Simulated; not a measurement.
## Ta3N5 under strain: Coordination and ¹⁴N quadrupole coupling

Cell: a diffraction structure from the COD, relaxed with PBE at fixed cell and then changed (z stretched by 1 %, ions relaxed).

```xyz
16
Lattice="1.9431 -5.1059 0.0000 1.9431 5.1059 0.0000 0.0000 0.0000 10.3650" Properties=species:S:1:pos:R:3 pbc="T T T"
Ta    1.9431   -3.0856    7.7738
Ta    1.9431    3.0856    2.5913
Ta    1.9431   -3.7391    0.6148
Ta    1.9431    3.7391    5.7973
Ta    1.9431    3.7391    9.7503
Ta    1.9431   -3.7391    4.5677
N     1.9431    2.6974    7.7738
N     1.9431   -2.6974    2.5913
N     1.9431   -4.6256    6.4204
N     1.9431    4.6256    1.2379
N     1.9431    4.6256    3.9446
N     1.9431   -4.6256    9.1271
N     1.9431   -1.9515    5.9492
N     1.9431    1.9515    0.7667
N     1.9431    1.9515    4.4158
N     1.9431   -1.9515    9.5983
```

Atom numbers follow the list; atoms alike are taken as one site, whose name carries the number of the first.

All values are calculated (DFT, PBE, plane waves and PAW, scalar-relativistic, 420 eV cutoff, Γ-centred 8×8×3 k-points, Fermi–Dirac smearing 0.02 eV), not measured.

Q(¹⁴N) = 20.44 mb.

(1) Order the N environments from the weakest to the strongest quadrupole coupling.
A. N13: 4 Ta at 2.03–2.26 Å
B. N9: 3 Ta at 1.95–2.05 Å
C. N7: 4 Ta at 2.06–2.23 Å

## Answers

(1) A (0.332 MHz, η = 0.07), C (0.445 MHz, η = 0.10), B (1.22 MHz, η = 0.70).

Without spin–orbit coupling the gradients at and beside Ta can be off by some per cent, at some sites by more.

The run behind this (16 atoms in its input) took 51 s of wall time on 4 threads of Arm Neoverse V2, with a peak memory of 1.1 GiB. The command was `dft run input.yaml --threads 4 --pin off --max-ram 8192MiB --backend cpu --events-out ev --progress --plain --runs-dir out`. The host was shared, and the program was a development build.
